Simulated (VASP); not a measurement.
## Na3N: relaxation of cell and atoms with PBE

The system is Na3N.

```
Na N
1.0
     4.61270    0.00000    0.00000
    -2.30635    3.99472    0.00000
     0.00000    0.00000    3.49620
Na N
3 1
Direct
  0.50000 0.00000 0.50000
  0.00000 0.50000 0.50000
  0.50000 0.50000 0.50000
  0.00000 0.00000 0.00000
```

The cell was built by a generator and needn't be a form met in nature.

The cell isn't the ideal one: random cell by space group and Wyckoff sites (P6/mmm, No. 191).

```json
{
 "Program": "VASP 6.6.1",
 "Task": "relaxation of cell and atoms",
 "Functional": "PBE",
 "Potentials or basis": "VASP PAW PBE potentials, release 64 (Na_pv, N)",
 "Cutoff": "600 eV",
 "k mesh": "6 × 6 × 6",
 "Occupations": "gaussian, width 0.1 eV",
 "Spin": "no spin polarisation",
 "Dipole correction": "no",
 "Further INCAR settings": "ALGO = Fast; EDIFF = 1e-07; IBRION = 2; EDIFFG = -0.04; NSW = 90; ISIF = 3"
}
```

The relaxed volume is 19.14 Å³/atom and the relaxed cell is a = 5.327 Å, b = 5.327 Å, c = 3.115 Å, α = 90.00°, β = 90.00°, γ = 120.00°. The space group after relaxing (to 0.05 Å) is P6/mmm (No. 191), the energy gained by relaxing is 197.6 meV/atom and the ionic steps are 5. The pressure after relaxing is -0.2 GPa. The band gap on the k mesh is none (metal or under the smearing width).

Stress tensor (GPa, compression positive):
```
-0.23  0.00  0.00
 0.00 -0.23  0.00
 0.00  0.00 -0.12
```

Step by step:
```csv
step,energy change (eV),largest force (eV/Å),pressure (GPa),volume (Å³)
1,0.0000,0.0000,3.81,64.42
2,-0.5085,0.0000,2.34,67.84
3,-0.7801,0.0000,1.01,72.72
4,-0.7885,0.0000,0.44,74.41
5,-0.7905,0.0000,-0.20,76.55
```

Final structure:
```cif
data_structure
_symmetry_space_group_name_H-M 'P 1'
_symmetry_Int_Tables_number 1
_cell_length_a 5.3273
_cell_length_b 5.3273
_cell_length_c 3.1146
_cell_angle_alpha 90.000
_cell_angle_beta 90.000
_cell_angle_gamma 120.000
_cell_volume 76.55
loop_
_atom_site_label
_atom_site_type_symbol
_atom_site_fract_x
_atom_site_fract_y
_atom_site_fract_z
_atom_site_occupancy
Na1 Na 0.50000 0.00000 0.50000 1
Na2 Na 0.00000 0.50000 0.50000 1
Na3 Na 0.50000 0.50000 0.50000 1
N1 N 0.00000 0.00000 0.00000 1
```

Levels at points of the mesh, in eV from the Fermi level:
```csv
k point,band 11,band 12,band 13,band 14,band 15,band 16
"(0.00, 0.00, 0.00)",-2.66,-1.45,-1.45,0.65,1.76,3.67
"(0.50, 0.00, 0.00)",-3.25,-1.71,-0.67,0.65,0.93,3.95
"(0.00, 0.00, 0.50)",-2.30,-0.72,-0.72,0.70,2.33,4.29
"(0.50, 0.00, 0.50)",-2.01,-1.34,-0.79,2.21,2.25,2.80
```

Run time: 2.3 min on 1 thread of AMD EPYC 7R13 Processor (Zen 3), on a shared host, peak memory 0.18 GiB.

Caveat: the volume moved by over 15 % at a fixed basis, so the end points are rough.
